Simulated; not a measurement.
Relaxing ZnSb₃

The calculation used DFT PBE, scalar-relativistic, plane waves, PAW. Cutoff 420 eV, Γ-centred k mesh, Gaussian smearing, no spin polarisation in the final step.

The start puts ZnSb₃ on the AlF3 structure type (R-3c, No. 167), with Zn in place of Al, Sb in place of F, at a guessed volume.

```
CELL_PARAMETERS angstrom
3.32116 1.91747 5.58912
-3.32116 1.91747 5.58912
0.00000 -3.83494 5.58912
ATOMIC_POSITIONS crystal
Zn 0.50000 0.50000 0.50000
Zn 0.00000 0.00000 0.00000
Sb 0.17750 0.32250 0.75000
Sb 0.75000 0.17750 0.32250
Sb 0.32250 0.75000 0.17750
Sb 0.82250 0.67750 0.25000
Sb 0.25000 0.82250 0.67750
Sb 0.67750 0.25000 0.82250
```

Steps on the 3×3×3 mesh (8 atoms). 9 of 9 steps are shown, and the free energy counts from the last. Trial steps that were taken back and renewals of the plane-wave basis can be among the rows.

| step | ΔF (meV/atom) | V (Å³/atom) | P (GPa) | largest force component (eV/Å) |
| --- | --- | --- | --- | --- |
| 1 | 903.9 | 26.69 | 18.68 | 1.433 |
| 2 | 528.5 | 30.64 | 5.10 | 0.956 |
| 3 | 381.4 | 31.48 | 0.10 | 0.666 |
| 4 | 254.1 | 30.87 | -2.49 | 0.711 |
| 5 | 118.2 | 29.68 | -3.95 | 0.471 |
| 6 | 13.4 | 27.33 | -2.34 | 0.117 |
| 7 | 0.5 | 26.25 | -0.53 | 0.008 |
| 8 | -0.1 | 25.99 | -0.01 | 0.003 |
| 9 | 0.0 | 25.99 | -0.04 | 0.003 |

Steps on the 6×6×6 mesh (8 atoms). 5 of 5 steps are shown, and the free energy counts from the last.

| step | ΔF (meV/atom) | V (Å³/atom) | P (GPa) | largest force component (eV/Å) |
| --- | --- | --- | --- | --- |
| 1 | 4.2 | 25.99 | -0.19 | 0.142 |
| 2 | 1.8 | 25.42 | 0.98 | 0.048 |
| 3 | 1.2 | 26.15 | -0.65 | 0.052 |
| 4 | 0.0 | 25.85 | -0.03 | 0.009 |
| 5 | 0.0 | 25.85 | -0.04 | 0.009 |

A final relaxation ran on a 6×6×6 mesh. The relaxed crystal, R-3c (No. 167):

```cif
data_structure
_symmetry_space_group_name_H-M 'R-3c:H'
_symmetry_Int_Tables_number 167
_cell_length_a 6.9443
_cell_length_b 6.9443
_cell_length_c 14.8551
_cell_angle_alpha 90.000
_cell_angle_beta 90.000
_cell_angle_gamma 120.000
_cell_volume 620.39
loop_
_atom_site_label
_atom_site_type_symbol
_atom_site_symmetry_multiplicity
_atom_site_Wyckoff_symbol
_atom_site_fract_x
_atom_site_fract_y
_atom_site_fract_z
_atom_site_occupancy
Zn1 Zn 6 b 0.33333 0.66667 0.16667 1
Sb1 Sb 18 e 0.94707 0.33333 0.08333 1
```

* Volume per atom: 25.85 Å³
* Density: 6.92 g/cm³
* Energy over the elements: 0.18 eV/atom
* Gap on the 6×6×6 mesh: 0 eV (a metal)

Energies over the elements count from the elements' standard structures at the same level, with no empirical corrections.

The final run used a 6×6×6 mesh on its 8-atom cell and 0.10 eV smearing. The k mesh leaves about 4 meV/atom of noise in metals. Spin–orbit coupling is left out.

Symmetry constrained the relaxation, so the result can be a saddle point.

Cost: 3 runs of about 1.8 core-minutes in all, on Intel Xeon 6975P-C (Granite Rapids) (shared hosts).